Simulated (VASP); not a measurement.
# CuO (P-6m2) in VASP: further runs, part 2 of 2

VASP 6.6.1. Earlier steps stand in the parts before.

## 4. Electric field gradients, LDA

INCAR reads:

```
  PREC = Accurate
  ENCUT = 520
  EDIFF = 1E-8
  ISMEAR = 0
  SIGMA = 0.02
  LREAL = F
  LASPH = T
  NELM = 60
  ALGO = Normal
  ISIF = 2
  LWAVE = F
  LCHARG = F
  GGA = CA
  LEFG = T
```

KPOINTS reads:

```
Automatic mesh
0
Gamma
  11 11 10
```

POSCAR reads:

```
CuO
1.0
    2.8363251100      0.0000000000      0.0000000000
   -1.4181625500      2.4563296000      0.0000000000
    0.0000000000      0.0000000000      2.7681127800
Cu O
1 1
Direct
    0.0000000000      0.0000000000      0.0000000000
    0.6666666667      0.3333333333      0.5000000000
```

Potentials or basis: VASP PAW LDA potentials, release 64 (Cu, O).

On the command line:

```console
$ cat potpaw_LDA.64/Cu/POTCAR potpaw_LDA.64/O/POTCAR > POTCAR
$ mpirun -np 1 vasp_std > vasp.out
```

OUTCAR:

```text
PREC = Accurate
   ENCUT = 520
   EDIFF = 1E-8
   ISMEAR = 0
   LREAL = F
   LASPH = T
   NELM = 60
   ISIF = 2
   GGA = CA

 ion  position               nearest neighbor table
   1  0.000  0.000  0.000-   2 2.14   2 2.14   2 2.14   2 2.14   2 2.14   2 2.14
   2  0.667  0.333  0.500-   1 2.14   1 2.14   1 2.14   1 2.14   1 2.14   1 2.14

  LATTYP: Found a hexagonal cell.
 ALAT       =     2.8363251100
 C/A-ratio  =     0.9759504544

  Lattice vectors:

 A1 = (   2.8363251100,   0.0000000000,   0.0000000000)
 A2 = (  -1.4181625500,   2.4563296000,   0.0000000000)
 A3 = (   0.0000000000,   0.0000000000,   2.7681127800)

Analysis of symmetry for initial positions (statically):
=====================================================================
 Subroutine PRICEL returns:
 Original cell was already a primitive cell.

 Routine SETGRP: Setting up the symmetry group for a
 hexagonal supercell.

 Subroutine GETGRP returns: Found 12 space group operations
 (whereof 12 operations were pure point group operations)
 out of a pool of 24 trial point group operations.

The static configuration has the point symmetry D_3h.

Analysis of symmetry for dynamics (positions and initial velocities):
=====================================================================
 Subroutine PRICEL returns:
 Original cell was already a primitive cell.

 Routine SETGRP: Setting up the symmetry group for a
 hexagonal supercell.

 Subroutine GETGRP returns: Found 12 space group operations
 (whereof 12 operations were pure point group operations)
 out of a pool of 24 trial point group operations.

The dynamic configuration has the point symmetry D_3h.

 Subroutine INISYM returns: Found 12 space group operations
 (whereof 12 operations are pure point group operations),
 and found     1 'primitive' translations

----------------------------------------------------------------------------------------

                                     Primitive cell

  volume of cell :      19.2853

  direct lattice vectors                    reciprocal lattice vectors
     2.836325110  0.000000000  0.000000000     0.352568892  0.203555744  0.000000000
    -1.418162550  2.456329600  0.000000000     0.000000000  0.407111489  0.000000000
     0.000000000  0.000000000  2.768112780     0.000000000  0.000000000  0.361256957

  length of vectors
     2.836325110  2.836325109  2.768112780     0.407111488  0.407111489  0.361256957

  position of ions in fractional coordinates (direct lattice)
     0.000000000  0.000000000  0.000000000
     0.666666667  0.333333333  0.500000000

  ion indices of the primitive-cell ions
   primitive index   ion index
                 1           1
                 2           2

----------------------------------------------------------------------------------------

 KPOINTS: Automatic mesh

Automatic generation of k-mesh.
 Grid dimensions read from file:
 generate k-points for:   11   11   10

 Generating k-lattice:

[... 80 lines left out ...]
     AMIX     =   0.40;   BMIX     =  1.00
     AMIX_MAG =   1.60;   BMIX_MAG =  1.00
  volume/ion in A,a.u.               =       9.64        65.07
  Fermi-wavevector in a.u.,A,eV,Ry     =   1.569696  2.966296 33.524031  2.463947
  Thomas-Fermi vector in A             =   2.671540
   LORBIT       =      0    0 simple, 1 ext, 2 COOP (PROOUT), +10 PAW based schemes
   GGA     = CA    functional components
   LHFCALC =     F    Hartree Fock is set to
   AEXX    =    0.0000 exact exchange contribution
   IVDW    =     0    specifies the selected vdW correction
   LEPSILON=     F    determine dielectric tensor
   LRPA    =     F    only Hartree local field effects (RPA)
 non-spin polarized calculation
 Gauss-broadening in eV      SIGMA  =   0.02
  energy-cutoff  :      520.00
  volume of cell :       19.29
 maximum number of plane-waves:       533
 NGX is ok and might be reduce to    24
   NGX = 11   NGY = 11   NGZ = 11

 number of electron      17.0000005 magnetization

 Free energy of the ion-electron system (eV)
  ---------------------------------------------------
  ext. energy  EPLUGINS =         0.00000000
  ---------------------------------------------------
  free energy    TOTEN  =       -10.91055394 eV

  energy without entropy =      -10.90938849  energy(sigma->0) =      -10.90997122

 E-fermi :   5.4435     XC(G=0): -12.8472

 val. band max:        5.4424836933   @ k =   0.3636   0.0000   0.3000
 cond. band min:       5.4545120532   @ k =   0.2727   0.0000   0.3000
 fundamental gap:      0.0120283600
 Fermi energy:         5.4435280397

 k-point     1 :       0.0000    0.0000    0.0000
  band No.  band energies     occupation
      1     -13.4761      2.00000
      2       1.8761      2.00000
      3       1.8761      2.00000
      4       2.2289      2.00000
      5       2.8465      2.00000
      6       3.6598      2.00000
      7       3.6598      2.00000
      8       5.3391      2.00000
      9       5.3391      2.00000
     10       6.5743      0.00000
     11      20.4989      0.00000
     12      21.9360      0.00000
[... 331 lines left out ...]
 k-point    24 :       0.1818    0.0909    0.1000
  band No.  band energies     occupation
      1     -12.8549      2.00000
      2       0.3283      2.00000
      3       1.5078      2.00000
      4       2.0509      2.00000
      5       2.7012      2.00000
      6       3.5361      2.00000
      7       4.2084      2.00000
      8       4.6773      2.00000
      9       4.9976      2.00000
     10       9.5122      0.00000
     11      17.6196      0.00000
     12      20.4627      0.00000

 [... further k-points ...]

------------------------ aborting loop because EDIFF is reached ----------------------------------------

  FORCE on cell =-STRESS in cart. coord.  units (eV):
  Direction    XX          YY          ZZ          XY          YZ          ZX
  --------------------------------------------------------------------------------------
  -------------------------------------------------------------------------------------
  Total       -1.3856833     -1.3856833     -2.9801979     -0.0000000     -0.0000000      0.0000000
  in kB     -115.1192966   -115.1192967   -247.5878095     -0.0000002     -0.0000000      0.0000000
  external PRESSURE =    -159.2754676 kB  Pullay stress =       0.0000000 kB

 VOLUME and BASIS-vectors are now :
 -----------------------------------------------------------------------------
  energy-cutoff  :      520.00
  volume of cell :       19.29
      direct lattice vectors                 reciprocal lattice vectors
     2.836325110  0.000000000  0.000000000     0.352568892  0.203555744  0.000000000
    -1.418162550  2.456329600  0.000000000     0.000000000  0.407111489  0.000000000
     0.000000000  0.000000000  2.768112780     0.000000000  0.000000000  0.361256957

 POSITION                                       TOTAL-FORCE (eV/Angst)
 -----------------------------------------------------------------------------------
      0.00000      0.00000      0.00000        -0.000000      0.000000      0.000000
      1.41816      0.81878      1.38406         0.000000      0.000000      0.000000
 -----------------------------------------------------------------------------------
    total drift:                               -0.000000      0.000000      0.000000

  FREE ENERGIE OF THE ION-ELECTRON SYSTEM (eV)
  ---------------------------------------------------
  free  energy   TOTEN  =       -10.9105539397 eV

  energy  without entropy=      -10.9093884929  energy(sigma->0) =      -10.90997122

 Electric field gradients (V/A^2)
---------------------------------------------------------------------
 ion       V_xx      V_yy      V_zz      V_xy      V_xz      V_yz
---------------------------------------------------------------------
   1     -27.016   -27.016    54.032     0.000     0.000    -0.000
   2     -12.799   -12.800    25.599    -0.001     0.000    -0.000
---------------------------------------------------------------------

 Electric field gradients after diagonalization (V/A^2)
 (convention: |V_zz| > |V_xx| > |V_yy|)
----------------------------------------------------------------------
 ion       V_xx      V_yy      V_zz     asymmetry (V_yy - V_xx)/ V_zz
----------------------------------------------------------------------
   1     -27.016   -27.016    54.032       0.000
   2     -12.801   -12.798    25.599       0.000
----------------------------------------------------------------------

           NMR quadrupolar parameters

 Cq : quadrupolar parameter    Cq=e*Q*V_zz/h
 eta: asymmetry parameters     (V_yy - V_xx)/ V_zz
 Q  : nuclear electric quadrupole moment in mb (millibarn)
----------------------------------------------------------------------
 ion       Cq(MHz)       eta       Q (mb)
----------------------------------------------------------------------
   1       0.131       0.000       1.000
   2       0.062       0.000       1.000
----------------------------------------------------------------------
```

OSZICAR:

```text
N       E                     dE             d eps       ncg     rms          rms(c)
DAV:   1     0.105866164641E+03    0.10587E+03   -0.87939E+03  2396   0.221E+03
DAV:   2    -0.487985060000E+01   -0.11075E+03   -0.10097E+03  2372   0.343E+02
DAV:   3    -0.136631166059E+02   -0.87833E+01   -0.82382E+01  2816   0.109E+02
DAV:   4    -0.138321060315E+02   -0.16899E+00   -0.16712E+00  2604   0.149E+01
DAV:   5    -0.138346930794E+02   -0.25870E-02   -0.25868E-02  2948   0.187E+00    0.115E+01
DAV:   6    -0.131454570724E+02    0.68924E+00   -0.19620E+01  2916   0.158E+02    0.107E+01
DAV:   7    -0.109328751747E+02    0.22126E+01   -0.61791E+00  2880   0.123E+02    0.163E+00
DAV:   8    -0.109429116829E+02   -0.10037E-01   -0.48162E-01  2672   0.845E+00    0.109E+00
DAV:   9    -0.109126318850E+02    0.30280E-01   -0.18909E-02  4112   0.782E+00    0.392E-01
DAV:  10    -0.109107934267E+02    0.18385E-02   -0.39272E-03  3544   0.220E+00    0.166E-01
DAV:  11    -0.109105711446E+02    0.22228E-03   -0.17980E-03  2828   0.496E-01    0.408E-02
DAV:  12    -0.109105554991E+02    0.15645E-04   -0.96232E-05  2924   0.396E-01    0.154E-02
DAV:  13    -0.109105546723E+02    0.82677E-06   -0.11317E-05  3356   0.116E-01    0.700E-03
DAV:  14    -0.109105541106E+02    0.56168E-06   -0.21451E-06  3536   0.299E-02    0.314E-03
DAV:  15    -0.109105539439E+02    0.16675E-06   -0.35298E-07  3708   0.318E-02    0.855E-04
DAV:  16    -0.109105539397E+02    0.42060E-08   -0.47441E-08  2912   0.731E-03
   1 F= -.10910554E+02 E0= -.10909971E+02  d E =-.116545E-02
```

stdout:

```text
POSCAR found type information on POSCAR CuO
 POSCAR found :  2 types and       2 ions
 scaLAPACK will be used
 LDA part: xc-table for (Slater(with rela. corr.)+CA(PZ))
 , standard interpolation
 POSCAR, INCAR and KPOINTS ok, starting setup
 FFT: planning ... GRIDC
 FFT: planning ... GRID_SOFT
 FFT: planning ... GRID
 WAVECAR not read
 entering main loop
ion   1

ion   2
```

Wall time 14 s (1 thread of AMD EPYC 9R45 (Zen 5), shared host); peak memory 0.11 GiB.

What came out:

- Free energy: -10.9106 eV
- Pressure: -15.9 GPa
- Band gap on the k mesh: none (metal or under the smearing width)

Stress tensor (GPa, compression positive):
```
-11.51   0.00   0.00
  0.00 -11.51   0.00
  0.00   0.00 -24.76
```

Electric field gradients, principal values (V/Å²):
| atom | Vxx | Vyy | Vzz |
| --- | --- | --- | --- |
| 1 Cu | -27.016 | -27.016 | 54.032 |
| 2 O | -12.798 | -12.801 | 25.599 |

Caveat: so large a pressure means that the cell lies far from this level's equilibrium, or that cutoff or potentials fall short; an odd number of electrons without spin polarisation forces a metal; a magnetic or distorted state may lie lower; the run has no spin polarisation; semilocal functionals often make such compounds metallic where correlation or magnetic order opens a gap, which also shifts bond lengths.

## 5. The runs side by side

| task | k mesh for the DOS | occupations for the DOS | gap on the mesh (eV) | pressure (GPa) |
| --- | --- | --- | --- | --- |
| optical spectrum | - | - | none | -16.0 |
| density of states | 17 × 17 × 15 | tetrahedron | - | - |
| electric field gradients | - | - | none | -15.9 |

Alike in all rows: level LDA; potentials or basis VASP PAW LDA potentials, release 64 (Cu, O); no spin polarisation; cell as given; k mesh 11 × 11 × 10; cutoff (eV) 520; smearing gaussian 0.02 eV.

Caveats: an odd number of electrons without spin polarisation forces a metal; a magnetic or distorted state may lie lower; the run has no spin polarisation; semilocal functionals often make such compounds metallic where correlation or magnetic order opens a gap, which also shifts bond lengths; so large a pressure means that the cell lies far from this level's equilibrium, or that cutoff or potentials fall short (some runs); spectra need much finer meshes, so this one isn't converged (some runs); independent-particle spectra lack excitons (some runs).

Total energies depend on the potentials used, so only differences within one code and one set of settings carry meaning.
